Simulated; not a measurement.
An input:

```yaml
crystal:
  lattice:
    - [0.0, 1.9008071574, 1.9008071574]
    - [1.9008071574, 0.0, 1.9008071574]
    - [1.9008071574, 1.9008071574, 0.0]
  atoms:
    - { symbol: Rh, position: [0.0, 0.0, 0.0] }
hamiltonian:
  xc: r2scan
  pseudopotentials:
    kind: paw
    paw:
      Rh: "pseudopotentials/Rh.paw"
basis:
  ecutwfc: 500
  fft_grid_basis: typed
kpoints:
  mp_grid: { grid: [14, 14, 14], shift: [0, 0, 0] }
magnetization:
  spin_polarized: false
scf:
  occupations: { method: methfessel_paxton, width: 0.3 }
  lower_state_search: "off"
output:
  stress: true
```

Output

```
Engine: dft, aarch64-unknown-linux-gnu
Pseudopotentials: kind: paw
Pseudopotential: Rh, paw, valence charge 17, recommended cutoff 500 eV (meta_gga) 
Functional definition: r2SCAN
  parameter k0 = 0.174
  parameter k1 = 0.065
  parameter a1 = 4.9479
  exchange = r2scan_x(k0 = k0, k1 = k1, a1 = a1)
  correlation = r2scan_c
Crystal: 1 atoms, lattice volume = 13.735 Å³
Basis set: ecut = 500 eV, 339 PW (Γ), exchange–correlation on 80×80×80 points (64 copies of the dense FFT grid, shifted against one another)
Bands: 13, of which v1, the nominal top of the filled ones, is band 9 counted from 1 (8 counted from 0)
Symmetry: 48 space group operations
Space group: Fm-3m (ITA 225), of the structure as read, at distance tolerance 2.4e-5 Å
k-points: 104 of 2744
Non-local potential: Rh, projectors of the file, l = 0: 3, l = 1: 2, l = 2: 2, l = 3: 1
PAW form: soft (Blöchl's): semilocal exchange-correlation on the pseudo side does not see the compensation charge
PAW frozen core: Rh, regenerated for the run's functional (the file was generated under x = pbe(κ = 0.804, μ = 0.2195149727645171), c = pbe(β = 0.06672455060314922))
PAW one-centre angular grid: Rh, 590 points (default); XC on 160 Gauss nodes
Initial density: superposition of atomic densities (neutral atoms: chi_scale 0, normalization atom), corrected by the library's trained network
Initial wavefunctions: pseudopotential atomic-orbital guess
Functional: x = r2scan, c = r2scan; τ floored in thin density (d = 2e-4 eV/Å³)
SCF iter   1: F=—  HF=-6415.261028 eV  |F-HF|=—  |Δ(HF+E_count)|=         —  Δρ=1.06e-2  dr2=4.59e-3  dr2_τ=9.82e-3  ethr=1.77e-3  ⟨swp⟩=4.7  Hψ=7346  notcnv=0
SCF iter   2: F=—  HF=-6415.272357 eV  |F-HF|=—  |Δ(HF+E_count)|=   1.13e-2  S|Δr|=    0.00e0  Δρ=5.75e-3  dr2=1.33e-3  dr2_τ=2.32e-4  ethr=2.70e-5  ⟨swp⟩=2.0  Hψ=2656  notcnv=0
SCF iter   3: F=—  HF=-6415.272729 eV  |F-HF|=—  |Δ(HF+E_count)|=   3.72e-4  S|Δr|=    0.00e0  Δρ=6.45e-4  dr2=2.46e-5  dr2_τ=1.49e-5  ethr=7.81e-6  ⟨swp⟩=2.4  Hψ=2290  notcnv=0
SCF iter   4: F=—  HF=-6415.272743 eV  |F-HF|=—  |Δ(HF+E_count)|=   1.37e-5  S|Δr|=    0.00e0  Δρ=2.28e-4  dr2=6.54e-6  dr2_τ=5.84e-7  ethr=1.45e-7  ⟨swp⟩=2.4  Hψ=2147  notcnv=0
SCF iter   5: F=—  HF=-6415.272743 eV  |F-HF|=—  |Δ(HF+E_count)|=   1.23e-8  S|Δr|=    0.00e0  Δρ=8.01e-5  dr2=3.96e-7  dr2_τ=5.71e-8  ethr=3.85e-8  ⟨swp⟩=2.1  Hψ=1748  notcnv=0
SCF iter   6: F=-6415.272744 eV  HF=-6415.272744 eV  |F-HF|=5.03e-9  |Δ(HF+E_count)|=   9.65e-7  S|Δr|=    0.00e0  Δρ=7.47e-6  dr2=4.62e-9  dr2_τ=5.26e-10  ethr=5.88e-10  ⟨swp⟩=4.7  Hψ=4660  notcnv=0
SCF 1 converged in 6 iterations: F = -6415.272744 eV  dr2 = 4.62e-9
SCF converged after 6 iterations
Stability not checked: this state was not tested for a lower state beside it, because cold or Methfessel-Paxton smearing, or corrected tetrahedra, fill the levels in a way that the test cannot read (fill_not_monotonic; see scf.lower_state_search)
Free energy (F): -6415.272744 eV
Harris-Foulkes:  -6415.272744 eV  (|F-HF|=5.03e-9)
Internal energy: -6415.279668 eV  (E = F + TS)
E sigma→0 (E₀):  -6415.274475 eV
Entropy (-TS):   0.006924 eV (6.924 meV/atom)
Fermi energy:    22.242872 eV
Step filling:    the computed levels leave a gap of 0.0481 eV = 0.2 smearing widths at the electron count; against every level under it full and every level over it empty, smearing changes F+E_penalty+E_count by +1.052 meV and its σ→0 estimate by -0.679 meV
--- Per-component energies (eV) ---
  E_band       = -101.877908
  E_kinetic    = 573.274803
  E_local      = -1563.262368  (includes V_loc(G=0)·N_el)
  E_nonlocal   = 355.411855
  E_hartree    = 550.191529
  E_xc         = -216.832371
  E_vxc        = -314.156644  (∫ρ·V_xc dr)
  E_paw        = -3604.247772  (= ΣΔE_a)
  E_vpaw       = -274.782053  (= ΣTr[D̂ρ^β])
  E_aug_tail   = 0.000692  (compensation charges beyond the density's cutoff)
  E_vtau       = 21.250717  (kinetic-family band-sum trace: ∫τ·v_τ [+ j·A + Jᵃ·Aᵃ] dr)
  E_ewald      = -2509.446077
  E_core_change = -0.369959  (= ΣΔE_core)
  E_smearing   = 0.006924  (= −TS)
  E_closure    = 0.000000  (closes the sum)
  Σ components = -6415.272744   (vs F -6415.272744, Δ=0.00e0)
--- Stress (GPa, compression-positive) ---
       -0.501530      -0.000000      -0.000000
        0.000000      -0.501530       0.000000
       -0.000000       0.000000      -0.501530
  P = ⅓ Tr σ = -0.5015 GPa (-5.015 kbar)
```

Command:

```sh
dft run input.yaml --threads 2 --pin off --max-ram 5120MiB --backend cpu --events-out ev --progress --plain --runs-dir out
```

On 2 threads of Arm Neoverse V1 (shared host) this took about 1.5 s of wall time and 2.8 s of CPU time, with 0.3 GiB at the peak.
